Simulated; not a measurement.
**ThCr2Si2-type LaNi₂Si₂**

Method: PBE with spin–orbit coupling; two-component spinors; PAW, 420 eV, Γ-centred 10×10×10 mesh, 0.05 eV Gaussian smearing. The datasets are the program's generated set soft_2.

```yaml
crystal:
  lattice:
    - [-2.05953, 2.05953, 4.84521]
    - [2.05953, -2.05953, 4.84521]
    - [2.05953, 2.05953, -4.84521]
  atoms:
    - { symbol: La, position: [0.00000, 0.00000, 0.00000] }
    - { symbol: Ni, position: [0.75000, 0.25000, 0.50000] }
    - { symbol: Ni, position: [0.25000, 0.75000, 0.50000] }
    - { symbol: Si, position: [0.36710, 0.36710, 0.00000] }
    - { symbol: Si, position: [0.63290, 0.63290, 0.00000] }
```

The start was a prototype's sites filled with these elements; the Crystallography Open Database holds the compound in this structure.

Starting moments: Ni 0.8 μB on each such atom, all parallel. Spin axis [001] (Cartesian).

The pressure at this geometry is 0.0 GPa.

Q: Which orbitals carry the states at the Fermi level, and how many states are there?

A: Within 0.1 eV of it: Ni 3d 47 %, Si 3p 24 %, La 5d 22 % (shares among the projected shells). The Fermi level sits on a steep edge: the density of states is 5.5, 3.6 and 3.2 states/eV per cell at −0.1, 0 and +0.1 eV.

Density of states (tetrahedra, averaged over 0.4 eV; states/eV per cell of 5 atoms; energy in eV from the Fermi level; projections on Löwdin-orthogonalised atomic orbitals, summed over sites):

| E | total | Ni 3d | Si 3p | La 5d | Si 3s | Ni 4s |
| --- | --- | --- | --- | --- | --- | --- |
| -6.45 | 0.2 | 0.0 | 0.0 | 0.0 | 0.1 | 0.0 |
| -6.05 | 0.0 | 0.0 | 0.0 | 0.0 | 0.0 | 0.0 |
| -5.65 | 0.0 | 0.0 | 0.0 | 0.0 | 0.0 | 0.0 |
| -5.25 | 0.0 | 0.0 | 0.0 | 0.0 | 0.0 | 0.0 |
| -4.85 | 1.6 | 0.3 | 0.8 | 0.2 | 0.1 | 0.2 |
| -4.45 | 2.8 | 0.5 | 1.3 | 0.2 | 0.1 | 0.4 |
| -4.05 | 2.5 | 0.7 | 1.1 | 0.2 | 0.1 | 0.2 |
| -3.65 | 1.7 | 0.6 | 0.6 | 0.1 | 0.1 | 0.1 |
| -3.25 | 5.2 | 2.6 | 1.8 | 0.4 | 0.1 | 0.1 |
| -2.85 | 7.3 | 4.3 | 2.2 | 0.5 | 0.0 | 0.1 |
| -2.45 | 9.2 | 6.8 | 1.6 | 0.5 | 0.0 | 0.0 |
| -2.05 | 9.9 | 8.4 | 0.6 | 0.4 | 0.1 | 0.1 |
| -1.65 | 12.7 | 11.4 | 0.5 | 0.3 | 0.1 | 0.1 |
| -1.25 | 3.4 | 2.3 | 0.5 | 0.3 | 0.1 | 0.0 |
| -0.85 | 2.7 | 1.4 | 0.6 | 0.4 | 0.1 | 0.0 |
| -0.45 | 5.5 | 3.1 | 1.1 | 0.8 | 0.1 | 0.1 |
| -0.05 | 4.4 | 2.0 | 1.0 | 0.9 | 0.1 | 0.0 |
| 0.35 | 2.4 | 0.8 | 0.6 | 0.6 | 0.1 | 0.0 |
| 0.75 | 1.9 | 0.5 | 0.5 | 0.5 | 0.1 | 0.0 |
| 1.15 | 1.1 | 0.3 | 0.3 | 0.3 | 0.0 | 0.0 |
| 1.55 | 1.3 | 0.2 | 0.3 | 0.3 | 0.0 | 0.0 |
| 1.95 | 3.3 | 0.4 | 0.5 | 0.8 | 0.2 | 0.1 |

With 55 valence electrons in the calculation's cell and no magnetic order, the Kramers pairs of bands, two electrons each, can't all be full or empty: band theory demands a metal. (Only strong correlation, outside this picture, could make a Mott insulator of it.)

Of two timed runs behind this (inputs of 5 atoms), the shorter needed 57 s of wall time and the longer 2.4 min, on 4 threads of Arm Neoverse V1. Among them: PBE single point with spin-orbit coupling, 2.4 min. Launch command: `dft run input.yaml --threads 4 --pin off --max-ram 8192MiB --backend cpu --events-out ev --progress --plain --runs-dir out`. The hosts were shared, and the program was a development build.
